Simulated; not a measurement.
An input:

```yaml
crystal:
  lattice:
    - [5.4083040797, -2.2110883774, 0.0]
    - [5.4083040797, 2.2110883774, 0.0]
    - [0.0, 0.0, 8.2417028898]
  atoms:
    - { symbol: Cl, position: [0.8940718132, 0.1059281868, 0.1050480618] }
    - { symbol: Cl, position: [0.6059281868, 0.3940718132, 0.6050480618] }
    - { symbol: Cl, position: [0.1059281868, 0.8940718132, 0.8949519382] }
    - { symbol: Cl, position: [0.3940718132, 0.6059281868, 0.3949519382] }
hamiltonian:
  xc: blyp
  pseudopotentials:
    kind: paw
    paw:
      Cl: "pseudopotentials/Cl.paw"
basis:
  ecutwfc: 420
  fft_grid_basis: typed
kpoints:
  mp_grid: { grid: [7, 7, 4], shift: [0, 0, 0] }
magnetization:
  spin_polarized: false
scf:
  occupations: { method: fermi_dirac, width: 0.05 }
  lower_state_search: "off"
output:
  stress: true
```

Terminal output

```
Engine: dft, aarch64-unknown-linux-gnu
Pseudopotentials: kind: paw
Pseudopotential: Cl, paw, valence charge 7, recommended cutoff 420 eV (normal) 
Functional definition: BLYP
  parameter beta = 0.0042
  parameter a = 0.04918
  parameter b = 0.132
  parameter c = 0.2533
  parameter d = 0.349
  exchange = b88_x(beta = beta)
  correlation = lyp_c(a = a, b = b, c = c, d = d)
Crystal: 4 atoms, lattice volume = 197.112 Å³
Basis set: ecut = 420 eV, 3863 PW (Γ), exchange–correlation on 80×80×120 points (8 copies of the dense FFT grid, shifted against one another)
Bands: 18, of which v1, the nominal top of the filled ones, is band 14 counted from 1 (13 counted from 0)
Symmetry: 8 space group operations
Space group: Cmce (ITA 64), of the structure as read, at distance tolerance 5.8e-5 Å
k-points: 48 of 196
Non-local potential: Cl, projectors of the file, l = 0: 2, l = 1: 2, l = 2: 2
PAW form: soft (Blöchl's): semilocal exchange-correlation on the pseudo side does not see the compensation charge
PAW frozen core: Cl, regenerated for the run's functional, and the local potential with it (the file was generated under x = pbe(κ = 0.804, μ = 0.2195149727645171), c = pbe(β = 0.06672455060314922))
PAW one-centre angular grid: Cl, 110 points (default); XC on 64 Gauss nodes
Initial density: superposition of atomic densities (neutral atoms: chi_scale 0, normalization atom), corrected by the library's trained network
Initial wavefunctions: pseudopotential atomic-orbital guess
Functional: x = b88, c = lyp
SCF iter   1: F=—  HF=-4338.160881 eV  |F-HF|=—  |Δ(HF+E_count)|=         —  Δρ=3.63e-3  dr2=1.44e-2  ethr=1.77e-3  ⟨swp⟩=6.5  Hψ=4878  notcnv=0
SCF iter   2: F=—  HF=-4338.156053 eV  |F-HF|=—  |Δ(HF+E_count)|=   4.83e-3  Δρ=1.62e-3  dr2=2.52e-3  ethr=5.13e-5  ⟨swp⟩=2.4  Hψ=1930  notcnv=0
SCF iter   3: F=—  HF=-4338.155281 eV  |F-HF|=—  |Δ(HF+E_count)|=   7.71e-4  Δρ=2.32e-4  dr2=9.90e-5  ethr=8.99e-6  ⟨swp⟩=3.0  Hψ=1664  notcnv=0
SCF iter   4: F=—  HF=-4338.155236 eV  |F-HF|=—  |Δ(HF+E_count)|=   4.58e-5  Δρ=4.47e-5  dr2=6.48e-6  ethr=3.53e-7  ⟨swp⟩=2.7  Hψ=1626  notcnv=0
SCF iter   5: F=—  HF=-4338.155236 eV  |F-HF|=—  |Δ(HF+E_count)|=   5.99e-7  Δρ=1.48e-5  dr2=9.39e-7  ethr=2.31e-8  ⟨swp⟩=2.4  Hψ=1316  notcnv=0
SCF iter   6: F=-4338.155236 eV  HF=-4338.155236 eV  |F-HF|=5.16e-9  |Δ(HF+E_count)|=   2.02e-7  Δρ=3.27e-6  dr2=3.69e-8  ethr=3.57e-10  ⟨swp⟩=3.1  Hψ=3515  notcnv=0
SCF 1 converged in 6 iterations: F = -4338.155236 eV  dr2 = 3.69e-8
SCF converged after 6 iterations
Free energy (F): -4338.155236 eV
Harris-Foulkes:  -4338.155236 eV  (|F-HF|=5.16e-9)
Internal energy: -4338.155236 eV  (E = F + TS)
E sigma→0 (E₀):  -4338.155236 eV
Fermi energy:    -1.072520 eV
--- Per-component energies (eV) ---
  E_band       = -231.777925
  E_kinetic    = 642.258318
  E_local      = -1803.569606  (includes V_loc(G=0)·N_el)
  E_nonlocal   = 118.392198
  E_hartree    = 637.460075
  E_xc         = -420.567250
  E_vxc        = -475.349119  (∫ρ·V_xc dr)
  E_paw        = -2661.447672  (= ΣΔE_a)
  E_vpaw       = 11.565637  (= ΣTr[D̂ρ^β])
  E_aug_tail   = 0.000382  (compensation charges beyond the density's cutoff)
  E_ewald      = -850.755736
  E_core_change = 0.074055  (= ΣΔE_core)
  E_smearing   = -0.000000  (= −TS)
  E_closure    = -0.000000  (closes the sum)
  Σ components = -4338.155236   (vs F -4338.155236, Δ=0.00e0)
--- Stress (GPa, compression-positive) ---
        0.064322       0.000000       0.000000
        0.000000       1.523396       0.000000
        0.000000       0.000000       4.541909
  P = ⅓ Tr σ = 2.0432 GPa (20.432 kbar)
```

Run time: the BLYP equation of state behind this (4 atoms in its input) took 3.7 s (wall time) on 2 threads (processor not recorded). The program was a development build.
